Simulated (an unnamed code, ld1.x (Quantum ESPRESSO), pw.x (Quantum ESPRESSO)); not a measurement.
## From atom to crystal: PAW potential for rubidium

```
Element                 : Rb (Z = 37)
Generator               : ld1.x (Quantum ESPRESSO) 7.5
Type                    : PAW
Functional              : PBEsol
Relativity              : scalar-relativistic
Frozen core             : [Ar] 3d10
Valence charge          : 9
Reference configuration : 4s2 4p6 5s1 5p0
Partial waves           : 4s (bound): rcut 1.90, rcutus 2.10 bohr; 5s (bound): rcut 1.90, rcutus 2.10 bohr; 4p (bound): rcut 2.65, rcutus 3.35 bohr; 5p (bound, empty): rcut 2.65, rcutus 3.35 bohr; 4d channel at 0.2 Ry: rcut 2.45, rcutus 3.20 bohr; 4d channel at 1.05 Ry: rcut 2.45, rcutus 3.20 bohr; 4f channel at 0.25 Ry: rcut 2.50, rcutus 2.80 bohr
Local potential         : all-electron potential smoothed inside 3.30 bohr (lloc = -1)
Core correction         : Bessel-smoothed model core inside 0.86 bohr
Augmentation charge     : PSQ, inside the norm-conserving radii
```

Crystal test: bcc Rb in pw.x 7.5, no spin, 8³ k-points, Fermi–Dirac smearing 0.01 Ry, cutoffs 40/320 Ry. The reference is all-electron LAPW (unnamed code) with the same functional, mesh and smearing; V0 and B0 come from Birch–Murnaghan fits to the pressures at five volumes. Errors are pseudo minus all-electron; Δ is the rms difference of the E(V) curves that follow from these fits, minima aligned, over ±6 % about the mean V0. Mesh and smearing are coarse, so the numbers serve the comparison and aren't converged zero-temperature values; the lattice is a test structure that the element need not adopt.

All-electron: a0 = 5.579 Å (V0 = 86.80 Å³/atom), B0 = 2.9 GPa.

Q: How far does the potential miss the all-electron equation of state?

A: mean pressure error (GPa): -0.00; a0 (Å): 5.575; a0 error (%): -0.06; B0 error (%): -1.4; Δ (meV/atom): 0.1. Atomic configuration tests: test run stopped at test 4 of 5 (negative rho).

```csv
V (Å³/atom),P all-electron (GPa),P pseudo (GPa)
82.546,0.16,0.15
84.719,0.07,0.06
86.891,-0.00,-0.01
89.063,-0.07,-0.07
91.236,-0.13,-0.13
```

Q: At the middle volume, how do free energy and pressure move when the wave cutoff is lowered (ecutrho held at 320 Ry)?

A:

```csv
cutoff (Ry),shift of F (meV/atom),shift of P (GPa)
18,+5.7,-0.02
24,+1.3,-0.01
32,+0.3,+0.00
```

Input at the middle volume:

```
&control
  calculation='scf', prefix='x', pseudo_dir='./', outdir='./tmp', tstress=.true., disk_io='none'
/
&system
  ibrav=0, nat=1, ntyp=1, ecutwfc=40, ecutrho=320, nbnd=12,
  occupations='smearing', smearing='fd', degauss=0.01
/
&electrons
  conv_thr=1e-09, mixing_beta=0.4, electron_maxstep=70
/
ATOMIC_SPECIES
Rb 1.0 Rb.UPF
CELL_PARAMETERS angstrom
  -2.79021885 2.79021885 2.79021885
  2.79021885 -2.79021885 2.79021885
  2.79021885 2.79021885 -2.79021885
ATOMIC_POSITIONS crystal
Rb 0.0000 0.0000 0.0000
K_POINTS automatic
8 8 8 0 0 0
```

```bash
pw.x < Rb.scf.in > Rb.scf.out
```

Lines of the output:

```
Message from routine setup:
     using ibrav=0 with symmetry is DISCOURAGED, use correct ibrav instead
     lattice parameter (alat)  =       9.1327  a.u.
     unit-cell volume          =     586.3695 (a.u.)^3
     number of electrons       =         9.00
     number of Kohn-Sham states=           12
     kinetic-energy cutoff     =      40.0000  Ry
     charge density cutoff     =     320.0000  Ry
     scf convergence threshold =      1.0E-09
     Exchange-correlation= SLA  PW   PSX  PSC
     number of k points=    29  Fermi-Dirac smearing, width (Ry)=  0.0100
     iteration #  1     ecut=    40.00 Ry     beta= 0.40
     total energy              =    -236.16133805 Ry
     estimated scf accuracy    <       0.00353527 Ry
     iteration #  2     ecut=    40.00 Ry     beta= 0.40
     total energy              =    -236.16112626 Ry
     estimated scf accuracy    <       0.00084375 Ry
     iteration #  3     ecut=    40.00 Ry     beta= 0.40
     total energy              =    -236.16127259 Ry
     estimated scf accuracy    <       0.00004660 Ry
     iteration #  4     ecut=    40.00 Ry     beta= 0.40
     total energy              =    -236.16127533 Ry
     estimated scf accuracy    <       0.00001228 Ry
     iteration #  5     ecut=    40.00 Ry     beta= 0.40
     total energy              =    -236.16127721 Ry
     estimated scf accuracy    <       0.00000147 Ry
     iteration #  6     ecut=    40.00 Ry     beta= 0.40
     total energy              =    -236.16127770 Ry
     estimated scf accuracy    <       0.00000047 Ry
     iteration #  7     ecut=    40.00 Ry     beta= 0.40
     total energy              =    -236.16127771 Ry
     estimated scf accuracy    <       0.00000002 Ry
     iteration #  8     ecut=    40.00 Ry     beta= 0.40
     total energy              =    -236.16127773 Ry
     estimated scf accuracy    <          2.2E-09 Ry
     iteration #  9     ecut=    40.00 Ry     beta= 0.40
     total energy              =    -236.16127773 Ry
     estimated scf accuracy    <          1.1E-09 Ry
     iteration # 10     ecut=    40.00 Ry     beta= 0.40
     the Fermi energy is     2.0328 ev
!    total energy              =    -236.16127773 Ry
     estimated scf accuracy    <          9.1E-11 Ry
     smearing contrib. (-TS)   =      -0.00418259 Ry
     convergence has been achieved in  10 iterations
          total   stress  (Ry/bohr**3)                   (kbar)     P=       -0.06
     Message from routine punch:
     Nothing written, as per user request (disk_io='none')
```

The 8 pw.x runs together took about 7.1 min on one core of a shared server CPU.
